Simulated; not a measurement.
# PbO: a single-point run

Wanted: a converged single-point run for PbO, and a check of what comes out. The structure is shown as the input types it. The cell is built on a prototype (CsCl type) and needn't be the phase found in nature.

Computed with an electronic-structure code (density functional or hybrid calculation with the settings of its input, plane waves (as first typed), unless a step's input says otherwise).

4 further runs of the same task are left out: 4 that didn't finish.

## 1. The structure to begin with

The structure is cubic, space group Pm-3m (No. 221). The conventional cell has a = 3.179 Å, b = 3.179 Å, c = 3.179 Å, α = 90.00°, β = 90.00°, γ = 90.00°. Around Pb (site symmetry m-3m) lie 8 O at 2.75 Å. O (site symmetry m-3m) has 8 Pb at 2.75 Å as nearest neighbours.

Structure file:

```cif
data_structure
_symmetry_space_group_name_H-M 'Pm-3m'
_symmetry_Int_Tables_number 221
_cell_length_a 3.1794
_cell_length_b 3.1794
_cell_length_c 3.1794
_cell_angle_alpha 90.000
_cell_angle_beta 90.000
_cell_angle_gamma 90.000
_cell_volume 32.14
loop_
_atom_site_label
_atom_site_type_symbol
_atom_site_symmetry_multiplicity
_atom_site_Wyckoff_symbol
_atom_site_fract_x
_atom_site_fract_y
_atom_site_fract_z
_atom_site_occupancy
Pb1 Pb 1 a 0.00000 0.00000 0.00000 1
O1 O 1 b 0.50000 0.50000 0.50000 1
```

## 2. Input and run

File input.yaml:

```yaml
crystal:
  lattice:
    - [3.1793716484, 0.0, 0.0]
    - [0.0, 3.1793716484, 0.0]
    - [0.0, 0.0, 3.1793716484]
  atoms:
    - { symbol: Pb, position: [0.0, 0.0, 0.0] }
    - { symbol: O, position: [0.5, 0.5, 0.5] }
kpoints:
  mp_grid: { grid: [1, 1, 1] }
hamiltonian:
  xc: pbe
scf:
  occupations: { method: fixed }
  n_extra_bands: 4
output:
  forces: true
  stress: true
  eigenvalues: true
```

Run with:

```bash
$ dft run input.yaml --threads 4 --pin off --max-ram 3686MiB --backend cpu --events-out ev --progress --plain --runs-dir out
```

**Question.** How will this run end, and is anything wrong with its input?

The program finished normally. It gives a pressure of -26 GPa, which is large.

Look at the input: kpoints.mp_grid.grid is [1, 1, 1]. Band dispersion is ignored when only one k-point is used.

The test: set kpoints.mp_grid.grid to [6, 6, 6].

Of two timed runs behind this (inputs of 2 atoms), the shorter took 0.25 s of wall time and the longer 0.34 s, on 4 threads of Arm Neoverse V1. Of these: PBE single point, 0.34 s. The hosts were shared with other jobs. The program was a development build.
